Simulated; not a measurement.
# SnSe: a single-point run

The task is a single-point run on SnSe. The structure is shown as the input types it. The cell is built on a prototype (rocksalt) and needn't be the phase found in nature.

Method: density functional or hybrid calculation with the settings of its input, plane waves (as first typed).

8 further runs of the same task are left out: 3 for a known fault of the program, 5 that didn't finish.

## 1. Starting point

It takes space group Fm-3m (No. 225, cubic). The conventional cell has a = 6.004 Å, b = 6.004 Å, c = 6.004 Å, α = 90.00°, β = 90.00°, γ = 90.00°. Sn (site symmetry m-3m) has 6 Se at 3.00 Å as nearest neighbours. Se (site symmetry m-3m) is surrounded by 6 Sn at 3.00 Å.

Coordinates:

```
CELL_PARAMETERS angstrom
0.00000 3.00211 3.00211
3.00211 0.00000 3.00211
3.00211 3.00211 0.00000
ATOMIC_POSITIONS crystal
Sn 0.00000 0.00000 0.00000
Se 0.50000 0.50000 0.50000
```

## 2. Input and run

File input.yaml:

```yaml
crystal:
  lattice:
    - [0.0, 3.0021131514, 3.0021131514]
    - [3.0021131514, 0.0, 3.0021131514]
    - [3.0021131514, 3.0021131514, 0.0]
  atoms:
    - { symbol: Sn, position: [0.0, 0.0, 0.0] }
    - { symbol: Se, position: [0.5, 0.5, 0.5] }
kpoints:
  mp_grid: { grid: [6, 6, 6] }
hamiltonian:
  xc: pbe
scf:
  occupations: { method: fixed }
  n_extra_bands: 4
  max_iter: 74
output:
  forces: true
  stress: true
  eigenvalues: true
basis:
  ecutwfc: 120
```

The run is started by

```bash
$ dft run input.yaml --threads 4 --pin off --max-ram 3686MiB --backend cpu --events-out ev --progress --plain --runs-dir out
```

Q: Will this input give a usable result? If not, why, and what should change?

This run ends as converged, with warnings (cutoff below recommended). It gives a pressure of 38 GPa, which is large; a structure far from rest gives such values too, whatever the setting.

The suspect setting: basis.ecutwfc is 120. With so few plane waves the basis is incomplete by a wide margin. The potentials' recommended cutoff is 420 eV.

Run again and compare: delete basis.ecutwfc (the default then holds).

Of two timed runs behind this (inputs of 2 atoms), the shorter took 0.56 s of wall time and the longer 0.69 s, on 4 threads (processor not recorded). Of these: PBE single point, 0.69 s. The program was a development build.
